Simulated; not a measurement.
**YbO (rocksalt): zero-pressure volume and bulk modulus with PBEsol**

Aim: take the cell of YbO (rocksalt) to zero pressure with PBEsol, then fit an equation of state.

Program: an electronic-structure code. Level of theory: DFT PBEsol, scalar-relativistic, plane waves, PAW. These are calculated values, not measurements.

## (1) The structure to begin with

Symmetry: Fm-3m, No. 225, cubic system. Conventional cell: a = 4.860 Å, b = 4.860 Å, c = 4.860 Å, α = 90.00°, β = 90.00°, γ = 90.00°. Around Yb (site symmetry m-3m) lie 6 O at 2.43 Å. O (site symmetry m-3m) has 6 Yb at 2.43 Å as nearest neighbours.

Coordinates:

```cif
data_structure
_symmetry_space_group_name_H-M 'P 1'
_symmetry_Int_Tables_number 1
_cell_length_a 3.4365
_cell_length_b 3.4365
_cell_length_c 3.4365
_cell_angle_alpha 60.000
_cell_angle_beta 60.000
_cell_angle_gamma 60.000
_cell_volume 28.70
loop_
_atom_site_label
_atom_site_type_symbol
_atom_site_fract_x
_atom_site_fract_y
_atom_site_fract_z
_atom_site_occupancy
Yb1 Yb 0.50000 0.50000 0.50000 1
O1 O 0.00000 0.00000 0.00000 1
```

An earlier run on this cell at PBE gave -2.90 GPa at 14.349 Å³/atom (8×8×8 mesh), no gap.

## (2) At the given cell

input.yaml

```yaml
crystal:
  lattice:
    - [0.0, 2.4299996048, 2.4299996048]
    - [2.4299996048, 0.0, 2.4299996048]
    - [2.4299996048, 2.4299996048, 0.0]
  atoms:
    - { symbol: Yb, position: [0.5, 0.5, 0.5] }
    - { symbol: O, position: [0.0, 0.0, 0.0] }
basis:
  ecutwfc: 420
  ecutrho_ratio: 4
kpoints:
  mp_grid: { grid: [8, 8, 8] }
hamiltonian:
  xc: pbesol
scf:
  occupations: { method: gaussian, width: 0.05 }
output:
  forces: true
  stress: true
  eigenvalues: true
```

The run is started by

```bash
dft run input.yaml --threads 4 --pin off --max-ram 6144MiB --backend cpu --events-out ev --progress --plain --runs-dir out
```

The log of the run, shortened:

```text
Warning: RAYON_NUM_THREADS=4 ignored (pool sized by the plan → 4); use --threads N
[...]
Pseudopotentials: kind: paw
Pseudopotential: Yb, paw, valence charge 24, recommended cutoff 420 eV (normal), Yb.paw
Pseudopotential: O, paw, valence charge 6, recommended cutoff 420 eV (normal), O.paw
Functional definition: PBEsol
[...]
Crystal: 2 atoms, lattice volume = 28.698 Å³
Basis set: ecut = 420 eV, 537 PW (Γ), exchange–correlation on 48×48×48 points (8 copies of the dense FFT grid, shifted against one another)
Bands: 19, of which v1, the nominal top of the filled ones, is band 15 counted from 1 (14 counted from 0)
Symmetry: 48 space group operations
Space group: Fm-3m (ITA 225), of the structure as read, at distance tolerance 3.1e-5 Å
k-points: 29 of 512
[...]
SCF iter   1: F=—  HF=-14240.740288 eV  |F-HF|=—  |Δ(HF+E_count)|=         —  Δρ=1.86e-2  dr2=8.95e-2  ethr=1.77e-3  ⟨swp⟩=5.6  Hψ=2685  notcnv=0
[...]
SCF iter   6: F=-14240.716696 eV  HF=-14240.716696 eV  |F-HF|=1.84e-9  |Δ(HF+E_count)|=   7.38e-8  Δρ=5.50e-6  dr2=4.09e-9  ethr=3.33e-10  ⟨swp⟩=7.2  Hψ=3048  notcnv=0
[...]
SCF converged after 6 iterations
Free energy (F): -14240.716696 eV
[...]
E sigma→0 (E₀):  -14240.715737 eV
Entropy (-TS):   -0.001920 eV (-0.960 meV/atom)
Fermi energy:    16.476431 eV
[...]
--- Forces (eV/Å), atoms counted from 1 ---
  atom   1  Yb     0.00000000    -0.00000000     0.00000000
  atom   2  O     -0.00000000     0.00000000     0.00000000
[...]
--- Stress (GPa, compression-positive) ---
       -9.207762       0.000000      -0.000000
        0.000000      -9.207762       0.000000
        0.000000       0.000000      -9.207762
  P = ⅓ Tr σ = -9.2078 GPa (-92.078 kbar)
--- Band table (eV; the first three rows and the last of 29) ---
  k-point 0: bands = ["-34.9461", "-7.0460", "-7.0460", "-7.0460", "-3.1630", "12.1342", "12.1342", "12.1342", "15.9124", "15.9776", "16.2884", "16.2884", "16.2884", "16.5004", "16.5004", "16.5004", "19.0340", "19.0340", "19.0340"]
[...]
```

Wall time 0.53 s (4 threads of Intel Xeon Platinum 8375C at 2.90GHz (Ice Lake), shared host); peak memory 0.37 GiB.

Read off: volume 14.349 Å³/atom, pressure -9.21 GPa, a metal on this mesh.

## (3) Stepping to 13.468 Å³/atom

input.yaml, as its differences from that of step 2:

```diff
@@ -2,5 +2,5 @@
   lattice:
-    - [0.0, 2.4299996048, 2.4299996048]
-    - [2.4299996048, 0.0, 2.4299996048]
-    - [2.4299996048, 2.4299996048, 0.0]
+    - [0.0, 2.3792241192, 2.3792241192]
+    - [2.3792241192, 0.0, 2.3792241192]
+    - [2.3792241192, 2.3792241192, 0.0]
   atoms:
```

The run is started by

```bash
dft run input.yaml --threads 4 --pin off --max-ram 6144MiB --backend cpu --events-out ev --progress --plain --runs-dir out
```

The log of the run, shortened:

```text
Warning: RAYON_NUM_THREADS=4 ignored (pool sized by the plan → 4); use --threads N
[...]
[... 4 set-up lines as earlier in the session ...]
[...]
Crystal: 2 atoms, lattice volume = 26.936 Å³
Basis set: ecut = 420 eV, 531 PW (Γ), exchange–correlation on 48×48×48 points (8 copies of the dense FFT grid, shifted against one another)
Bands: 19, of which v1, the nominal top of the filled ones, is band 15 counted from 1 (14 counted from 0)
[... 1 set-up line as earlier in the session ...]
Space group: Fm-3m (ITA 225), of the structure as read, at distance tolerance 3.0e-5 Å
k-points: 29 of 512
[...]
SCF iter   1: F=—  HF=-14240.804135 eV  |F-HF|=—  |Δ(HF+E_count)|=         —  Δρ=1.77e-2  dr2=7.34e-2  ethr=1.77e-3  ⟨swp⟩=5.8  Hψ=2736  notcnv=0
[...]
SCF iter   6: F=-14240.783869 eV  HF=-14240.783869 eV  |F-HF|=5.57e-8  |Δ(HF+E_count)|=   2.31e-7  Δρ=1.96e-5  dr2=8.79e-8  ethr=3.33e-10  ⟨swp⟩=5.2  Hψ=2985  notcnv=0
[...]
SCF converged after 6 iterations
Free energy (F): -14240.783869 eV
[...]
E sigma→0 (E₀):  -14240.783015 eV
Entropy (-TS):   -0.001710 eV (-0.855 meV/atom)
Fermi energy:    17.635372 eV
[...]
--- Forces (eV/Å), atoms counted from 1 ---
  atom   1  Yb     0.00000000    -0.00000000     0.00000000
  atom   2  O     -0.00000000     0.00000000    -0.00000000
[...]
--- Stress (GPa, compression-positive) ---
       -2.579956      -0.000000      -0.000000
       -0.000000      -2.579956       0.000000
       -0.000000      -0.000000      -2.579956
  P = ⅓ Tr σ = -2.5800 GPa (-25.800 kbar)
--- Band table (eV; the first three rows and the last of 29) ---
  k-point 0: bands = ["-33.7629", "-5.7974", "-5.7974", "-5.7974", "-2.2726", "13.1378", "13.1378", "13.1378", "17.0722", "17.4222", "17.4222", "17.4222", "17.4364", "17.6721", "17.6721", "17.6721", "20.1867", "20.1867", "20.1867"]
[...]
```

Wall time 0.51 s (4 threads of Intel Xeon Platinum 8375C at 2.90GHz (Ice Lake), shared host); peak memory 0.37 GiB.

This gives: volume 13.468 Å³/atom, pressure -2.58 GPa, no gap.

## (4) Stepping to 13.195 Å³/atom

input.yaml, as its differences from that of step 3:

```diff
@@ -2,5 +2,5 @@
   lattice:
-    - [0.0, 2.3792241192, 2.3792241192]
-    - [2.3792241192, 0.0, 2.3792241192]
-    - [2.3792241192, 2.3792241192, 0.0]
+    - [0.0, 2.3630351522, 2.3630351522]
+    - [2.3630351522, 0.0, 2.3630351522]
+    - [2.3630351522, 2.3630351522, 0.0]
   atoms:
```

The run is started by

```bash
dft run input.yaml --threads 4 --pin off --max-ram 6144MiB --backend cpu --events-out ev --progress --plain --runs-dir out
```

The log of the run, shortened:

```text
Warning: RAYON_NUM_THREADS=4 ignored (pool sized by the plan → 4); use --threads N
[...]
[... 4 set-up lines as earlier in the session ...]
[...]
Crystal: 2 atoms, lattice volume = 26.390 Å³
Basis set: ecut = 420 eV, 531 PW (Γ), exchange–correlation on 48×48×48 points (8 copies of the dense FFT grid, shifted against one another)
Bands: 19, of which v1, the nominal top of the filled ones, is band 15 counted from 1 (14 counted from 0)
[... 2 set-up lines as earlier in the session ...]
k-points: 29 of 512
[...]
SCF iter   1: F=—  HF=-14240.807230 eV  |F-HF|=—  |Δ(HF+E_count)|=         —  Δρ=1.73e-2  dr2=6.80e-2  ethr=1.77e-3  ⟨swp⟩=5.8  Hψ=2802  notcnv=0
[...]
SCF iter   6: F=-14240.788201 eV  HF=-14240.788201 eV  |F-HF|=3.43e-8  |Δ(HF+E_count)|=  2.87e-10  Δρ=1.26e-5  dr2=2.38e-8  ethr=2.53e-10  ⟨swp⟩=4.9  Hψ=3200  notcnv=0
[...]
SCF converged after 6 iterations
Free energy (F): -14240.788201 eV
[...]
E sigma→0 (E₀):  -14240.787372 eV
Entropy (-TS):   -0.001657 eV (-0.829 meV/atom)
Fermi energy:    18.024436 eV
[...]
--- Forces (eV/Å), atoms counted from 1 ---
  atom   1  Yb     0.00000000     0.00000000     0.00000000
  atom   2  O     -0.00000000     0.00000000     0.00000000
[...]
--- Stress (GPa, compression-positive) ---
        0.074847       0.000000       0.000000
       -0.000000       0.074847       0.000000
        0.000000       0.000000       0.074847
  P = ⅓ Tr σ = 0.0748 GPa (0.748 kbar)
--- Band table (eV; the first three rows and the last of 29) ---
  k-point 0: bands = ["-33.3685", "-5.3794", "-5.3794", "-5.3794", "-1.9715", "13.4760", "13.4760", "13.4760", "17.4382", "17.8018", "17.8018", "17.8018", "17.9529", "18.0655", "18.0655", "18.0655", "20.5724", "20.5724", "20.5724"]
[...]
```

It took 0.5 s on 4 threads of Intel Xeon Platinum 8375C at 2.90GHz (Ice Lake), shared host; peak memory 0.37 GiB.

Result: volume 13.195 Å³/atom, pressure 0.07 GPa, no gap.

## (5) Volume × 0.98 of the new zero

input.yaml, as its differences from that of step 4:

```diff
@@ -2,5 +2,5 @@
   lattice:
-    - [0.0, 2.3630351522, 2.3630351522]
-    - [2.3630351522, 0.0, 2.3630351522]
-    - [2.3630351522, 2.3630351522, 0.0]
+    - [0.0, 2.347175378, 2.347175378]
+    - [2.347175378, 0.0, 2.347175378]
+    - [2.347175378, 2.347175378, 0.0]
   atoms:
```

The run is started by

```bash
dft run input.yaml --threads 4 --pin off --max-ram 6144MiB --backend cpu --events-out ev --progress --plain --runs-dir out
```

The log of the run, shortened:

```text
Warning: RAYON_NUM_THREADS=4 ignored (pool sized by the plan → 4); use --threads N
[...]
[... 4 set-up lines as earlier in the session ...]
[...]
Crystal: 2 atoms, lattice volume = 25.862 Å³
Basis set: ecut = 420 eV, 531 PW (Γ), exchange–correlation on 48×48×48 points (8 copies of the dense FFT grid, shifted against one another)
Bands: 19, of which v1, the nominal top of the filled ones, is band 15 counted from 1 (14 counted from 0)
[... 2 set-up lines as earlier in the session ...]
k-points: 29 of 512
[...]
SCF iter   1: F=—  HF=-14240.800616 eV  |F-HF|=—  |Δ(HF+E_count)|=         —  Δρ=1.69e-2  dr2=6.29e-2  ethr=1.77e-3  ⟨swp⟩=6.1  Hψ=2997  notcnv=0
[...]
SCF iter   6: F=-14240.783428 eV  HF=-14240.783428 eV  |F-HF|=1.58e-9  |Δ(HF+E_count)|=   1.30e-7  Δρ=6.33e-6  dr2=3.61e-9  ethr=3.33e-10  ⟨swp⟩=8.9  Hψ=3427  notcnv=0
[...]
SCF converged after 6 iterations
Free energy (F): -14240.783428 eV
[...]
E sigma→0 (E₀):  -14240.782683 eV
Entropy (-TS):   -0.001490 eV (-0.745 meV/atom)
Fermi energy:    18.426503 eV
[...]
--- Forces (eV/Å), atoms counted from 1 ---
  atom   1  Yb     0.00000000    -0.00000000     0.00000000
  atom   2  O     -0.00000000    -0.00000000    -0.00000000
[...]
--- Stress (GPa, compression-positive) ---
        2.818852      -0.000000       0.000000
        0.000000       2.818852      -0.000000
        0.000000      -0.000000       2.818852
  P = ⅓ Tr σ = 2.8189 GPa (28.189 kbar)
--- Band table (eV; the first three rows and the last of 29) ---
  k-point 0: bands = ["-32.9678", "-4.9553", "-4.9553", "-4.9553", "-1.6679", "13.8167", "13.8167", "13.8167", "17.8129", "18.1913", "18.1913", "18.1913", "18.4690", "18.4690", "18.4690", "18.4748", "20.9607", "20.9607", "20.9607"]
[...]
```

Wall time 0.5 s (4 threads of Intel Xeon Platinum 8375C at 2.90GHz (Ice Lake), shared host); peak memory 0.36 GiB.

Result: volume 12.931 Å³/atom, pressure 2.82 GPa, metallic.

## (6) Volume × 1.02 of the new zero

input.yaml, as its differences from that of step 5:

```diff
@@ -2,5 +2,5 @@
   lattice:
-    - [0.0, 2.347175378, 2.347175378]
-    - [2.347175378, 0.0, 2.347175378]
-    - [2.347175378, 2.347175378, 0.0]
+    - [0.0, 2.3786848477, 2.3786848477]
+    - [2.3786848477, 0.0, 2.3786848477]
+    - [2.3786848477, 2.3786848477, 0.0]
   atoms:
```

The run is started by

```bash
dft run input.yaml --threads 4 --pin off --max-ram 6144MiB --backend cpu --events-out ev --progress --plain --runs-dir out
```

The log of the run, shortened:

```text
Warning: RAYON_NUM_THREADS=4 ignored (pool sized by the plan → 4); use --threads N
[...]
[... 4 set-up lines as earlier in the session ...]
[...]
Crystal: 2 atoms, lattice volume = 26.918 Å³
Basis set: ecut = 420 eV, 531 PW (Γ), exchange–correlation on 48×48×48 points (8 copies of the dense FFT grid, shifted against one another)
Bands: 19, of which v1, the nominal top of the filled ones, is band 15 counted from 1 (14 counted from 0)
[... 2 set-up lines as earlier in the session ...]
k-points: 29 of 512
[...]
SCF iter   1: F=—  HF=-14240.804477 eV  |F-HF|=—  |Δ(HF+E_count)|=         —  Δρ=1.77e-2  dr2=7.32e-2  ethr=1.77e-3  ⟨swp⟩=5.9  Hψ=2727  notcnv=0
[...]
SCF iter   6: F=-14240.784218 eV  HF=-14240.784218 eV  |F-HF|=4.12e-8  |Δ(HF+E_count)|=   3.23e-8  Δρ=1.46e-5  dr2=2.94e-8  ethr=3.33e-10  ⟨swp⟩=7.1  Hψ=2990  notcnv=0
[...]
SCF converged after 6 iterations
Free energy (F): -14240.784218 eV
[...]
E sigma→0 (E₀):  -14240.783364 eV
Entropy (-TS):   -0.001708 eV (-0.854 meV/atom)
Fermi energy:    17.647978 eV
[...]
--- Forces (eV/Å), atoms counted from 1 ---
  atom   1  Yb     0.00000000     0.00000000     0.00000000
  atom   2  O     -0.00000000     0.00000000    -0.00000000
[...]
--- Stress (GPa, compression-positive) ---
       -2.494085       0.000000      -0.000000
       -0.000000      -2.494085       0.000000
        0.000000      -0.000000      -2.494085
  P = ⅓ Tr σ = -2.4941 GPa (-24.941 kbar)
--- Band table (eV; the first three rows and the last of 29) ---
  k-point 0: bands = ["-33.7500", "-5.7837", "-5.7837", "-5.7837", "-2.2631", "13.1486", "13.1486", "13.1486", "17.0841", "17.4345", "17.4345", "17.4345", "17.4532", "17.6849", "17.6849", "17.6849", "20.1994", "20.1994", "20.1994"]
[...]
```

It took 0.48 s on 4 threads of Intel Xeon Platinum 8375C at 2.90GHz (Ice Lake), shared host; peak memory 0.37 GiB.

Read off: volume 13.459 Å³/atom, pressure -2.49 GPa, a metal on this mesh.

## (7) Volume × 0.96 of the new zero

input.yaml, as its differences from that of step 6:

```diff
@@ -2,5 +2,5 @@
   lattice:
-    - [0.0, 2.3786848477, 2.3786848477]
-    - [2.3786848477, 0.0, 2.3786848477]
-    - [2.3786848477, 2.3786848477, 0.0]
+    - [0.0, 2.3310983298, 2.3310983298]
+    - [2.3310983298, 0.0, 2.3310983298]
+    - [2.3310983298, 2.3310983298, 0.0]
   atoms:
```

The run is started by

```bash
dft run input.yaml --threads 4 --pin off --max-ram 6144MiB --backend cpu --events-out ev --progress --plain --runs-dir out
```

The log of the run, shortened:

```text
Warning: RAYON_NUM_THREADS=4 ignored (pool sized by the plan → 4); use --threads N
[...]
[... 4 set-up lines as earlier in the session ...]
[...]
Crystal: 2 atoms, lattice volume = 25.334 Å³
Basis set: ecut = 420 eV, 531 PW (Γ), exchange–correlation on 48×48×48 points (8 copies of the dense FFT grid, shifted against one another)
Bands: 19, of which v1, the nominal top of the filled ones, is band 15 counted from 1 (14 counted from 0)
[... 1 set-up line as earlier in the session ...]
Space group: Fm-3m (ITA 225), of the structure as read, at distance tolerance 2.9e-5 Å
k-points: 29 of 512
[...]
SCF iter   1: F=—  HF=-14240.785159 eV  |F-HF|=—  |Δ(HF+E_count)|=         —  Δρ=1.65e-2  dr2=5.74e-2  ethr=1.77e-3  ⟨swp⟩=6.3  Hψ=3085  notcnv=0
[...]
SCF iter   6: F=-14240.769152 eV  HF=-14240.769152 eV  |F-HF|=6.12e-8  |Δ(HF+E_count)|=   3.56e-7  Δρ=2.63e-5  dr2=7.17e-8  ethr=3.33e-10  ⟨swp⟩=7.4  Hψ=3731  notcnv=0
[...]
SCF converged after 6 iterations
Free energy (F): -14240.769152 eV
[...]
E sigma→0 (E₀):  -14240.768449 eV
Entropy (-TS):   -0.001406 eV (-0.703 meV/atom)
Fermi energy:    18.834489 eV
[...]
--- Forces (eV/Å), atoms counted from 1 ---
  atom   1  Yb     0.00000000    -0.00000000    -0.00000000
  atom   2  O     -0.00000000     0.00000000     0.00000000
[...]
--- Stress (GPa, compression-positive) ---
        6.029093      -0.000000       0.000000
        0.000000       6.029093       0.000000
       -0.000000       0.000000       6.029093
  P = ⅓ Tr σ = 6.0291 GPa (60.291 kbar)
--- Band table (eV; the first three rows and the last of 29) ---
  k-point 0: bands = ["-32.5578", "-4.5192", "-4.5192", "-4.5192", "-1.3501", "14.1720", "14.1720", "14.1720", "18.1951", "18.5884", "18.5884", "18.5884", "18.8814", "18.8814", "18.8814", "19.0194", "21.3624", "21.3624", "21.3624"]
[...]
```

Wall time 0.49 s (4 threads of Intel Xeon Platinum 8375C at 2.90GHz (Ice Lake), shared host); peak memory 0.37 GiB.

Read off: volume 12.667 Å³/atom, pressure 6.03 GPa, a metal on this mesh.

## (8) Volume × 1.04 of the new zero

input.yaml, as its differences from that of step 7:

```diff
@@ -2,5 +2,5 @@
   lattice:
-    - [0.0, 2.3310983298, 2.3310983298]
-    - [2.3310983298, 0.0, 2.3310983298]
-    - [2.3310983298, 2.3310983298, 0.0]
+    - [0.0, 2.394131286, 2.394131286]
+    - [2.394131286, 0.0, 2.394131286]
+    - [2.394131286, 2.394131286, 0.0]
   atoms:
```

The run is started by

```bash
dft run input.yaml --threads 4 --pin off --max-ram 6144MiB --backend cpu --events-out ev --progress --plain --runs-dir out
```

The log of the run, shortened:

```text
Warning: RAYON_NUM_THREADS=4 ignored (pool sized by the plan → 4); use --threads N
[...]
[... 4 set-up lines as earlier in the session ...]
[...]
Crystal: 2 atoms, lattice volume = 27.446 Å³
Basis set: ecut = 420 eV, 537 PW (Γ), exchange–correlation on 48×48×48 points (8 copies of the dense FFT grid, shifted against one another)
Bands: 19, of which v1, the nominal top of the filled ones, is band 15 counted from 1 (14 counted from 0)
[... 2 set-up lines as earlier in the session ...]
k-points: 29 of 512
[...]
SCF iter   1: F=—  HF=-14240.793476 eV  |F-HF|=—  |Δ(HF+E_count)|=         —  Δρ=1.80e-2  dr2=7.81e-2  ethr=1.77e-3  ⟨swp⟩=5.9  Hψ=2810  notcnv=0
[...]
SCF iter   6: F=-14240.772056 eV  HF=-14240.772056 eV  |F-HF|=1.16e-8  |Δ(HF+E_count)|=   1.44e-8  Δρ=6.43e-6  dr2=5.00e-9  ethr=2.66e-10  ⟨swp⟩=4.2  Hψ=2824  notcnv=0
[...]
SCF converged after 6 iterations
Free energy (F): -14240.772056 eV
[...]
E sigma→0 (E₀):  -14240.771173 eV
Entropy (-TS):   -0.001765 eV (-0.883 meV/atom)
Fermi energy:    17.285723 eV
[...]
--- Forces (eV/Å), atoms counted from 1 ---
  atom   1  Yb     0.00000000     0.00000000     0.00000000
  atom   2  O     -0.00000000     0.00000000    -0.00000000
[...]
--- Stress (GPa, compression-positive) ---
       -4.778817       0.000000       0.000000
        0.000000      -4.778817      -0.000000
       -0.000000       0.000000      -4.778817
  P = ⅓ Tr σ = -4.7788 GPa (-47.788 kbar)
--- Band table (eV; the first three rows and the last of 29) ---
  k-point 0: bands = ["-34.1186", "-6.1735", "-6.1735", "-6.1735", "-2.5428", "12.8337", "12.8337", "12.8337", "16.7427", "16.9740", "17.0806", "17.0806", "17.0806", "17.3186", "17.3186", "17.3186", "19.8396", "19.8396", "19.8396"]
[...]
```

Wall time 0.49 s (4 threads of Intel Xeon Platinum 8375C at 2.90GHz (Ice Lake), shared host); peak memory 0.34 GiB.

This gives: volume 13.723 Å³/atom, pressure -4.78 GPa, a metal on this mesh.

## (9) Energy and pressure against volume

Energies have the smearing extrapolated to zero and count from the lowest point.

| volume (Å³/atom) | energy (meV/atom) | pressure (GPa) |
| --- | --- | --- |
| 12.667 | 9.46 | 6.03 |
| 12.931 | 2.34 | 2.82 |
| 13.195 | 0.00 | 0.07 |
| 13.459 | 2.00 | -2.49 |
| 13.723 | 8.10 | -4.78 |

volume (Å³/atom), energy (meV/atom) and a bar:
```
    12.67        9.5 ##############################
    12.93        2.3 #######
    13.20        0.0 
    13.46        2.0 ######
    13.72        8.1 ##########################
```

## (10) Summary of results

```
       quantity           value
             V0  13.202 Å³/atom
             B0         133 GPa
gap on the mesh    none (metal)
    time in all           3.5 s
```

PBEsol puts the minimum at 13.20 Å³/atom, -8.0 % from the cell given, which stood at -2.9 GPa under PBE, with a bulk modulus of 133 GPa. The PAW datasets were made for PBE. Spin polarisation wasn't allowed in this run. Without a U the filled Yb 4f bands lie too high, so the metal found here may be the functional's error. Spin–orbit coupling is left out, though the cell holds Yb; it splits the 4f levels.
